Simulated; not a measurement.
## A series in temperature on PtS2

Results calculated with an electronic-structure code, not measured. Harmonic vibrational free energy, entropy and heat capacity at constant volume, per atom, from the force constants of a q mesh, imaginary modes left out; plane waves with PAW datasets, Gamma-centred k mesh.

Structure of every row (space group R-3m, No. 166):
```
CELL_PARAMETERS angstrom
1.77170 1.02290 5.33630
-1.77170 1.02290 5.33630
0.00000 -2.04580 5.33630
ATOMIC_POSITIONS crystal
Pt 0.00000 0.00000 0.00000
S 0.74386 0.74386 0.74386
S 0.25614 0.25614 0.25614
```

Settings of every row: functional PBE; dispersion D3(BJ); spin none; wave cutoff 420 eV; k mesh 10x10x10; occupations fixed; smearing width 0 eV; pressure 0 GPa; phonon method linear response; q mesh 2x2x2.

Limits: coarse q mesh; phonon interpolation lacks quadrupole term; no spin-orbit coupling, which can matter with elements this heavy; the cell comes from a prototype or a list of computed structures and needn't be the stable phase.

```csv
row,temperature (K),phonon entropy (kB/atom),phonon heat capacity (kB/atom),phonon free energy (meV/atom)
1,200,2.04,2.274,31
2,300,3.042,2.637,9
3,400,3.824,2.786,-20.8
4,500,?,?,?
5,600,4.98,2.902,-97.2
6,700,5.43,2.927,-142.1
7,800,5.822,2.944,-190.6
8,900,6.169,2.956,-242.3
9,1000,6.481,2.964,-296.9
```

Question: what phonon entropy and phonon heat capacity should row 4 give?

Worked fit of phonon entropy. Entropy rises as the heat capacity times the change of ln T, so take t = ln(T / 300 K). The shown rows have t = -0.4055, 0, 0.2877, 0.6931, 0.8473, 0.9808, 1.0986, 1.204. Least squares give phonon entropy = 3.0605 + 2.62051 × t + 0.19196 × t² kB/atom; a straight line predicts inner rows, each left out in turn, worse (root mean square 0.046 against 0.015 kB/atom). The rows lie off it by 0.011, -0.019, -0.006, 0.011, 0.011, 0.007, -0.002, -0.013 (root mean square 0.011 kB/atom), a smooth pattern that one more power would take up: the form is only approximate. The slope at t = 0, 2.62 kB/atom, estimates the heat capacity at 300 K. The withheld row has t = 0.5108, so the fit gives 3.0605 + 2.62051 × (0.5108) + 0.19196 × (0.5108)² = 4.449 kB/atom.

The calculation gave 4.455 kB/atom. The fit lies 0.006 kB/atom (0.14 % of the column's range) below it; its largest miss of a shown row is 0.019 kB/atom.

Worked fit of phonon heat capacity. At high temperature a harmonic heat capacity falls short of its limit by a term in 1/T², so take t = (100 K / T)². The shown rows have t = 0.25, 0.11111, 0.0625, 0.02778, 0.02041, 0.01562, 0.01235, 0.01. Least squares give phonon heat capacity = 2.9989 − 3.5564 × t + 2.628 × t² kB/atom; a straight line predicts inner rows, each left out in turn, worse (root mean square 0.015 against 0.0012 kB/atom). The rows lie off it by 0.000, 0.001, -0.001, 0.000, 0.000, 0.000, 0.001, 0.000. The constant, 2.9989 kB/atom, is to be held against the harmonic limit of 3 k_B an atom. The withheld row has t = 0.04, so the fit gives 2.9989 − 3.5564 × (0.04) + 2.628 × (0.04)² = 2.861 kB/atom.

The calculation gave 2.86 kB/atom. The fit lies 0.001 kB/atom (0.14 % of the column's range) above it, one unit of the last digit.

The other values of row 4: phonon free energy -56.5 meV/atom.

Run time: the PBE+D3(BJ) phonon run behind this took 12 min of wall time on one thread of Intel Xeon Platinum 8559C (Emerald Rapids), with a peak memory of 1.4 GiB. Command: `dft run input.yaml --threads 1 --pin off --max-ram 2048MiB --backend cpu --events-out ev --progress --plain --runs-dir out`. The host was shared with other jobs. The program was a development build.
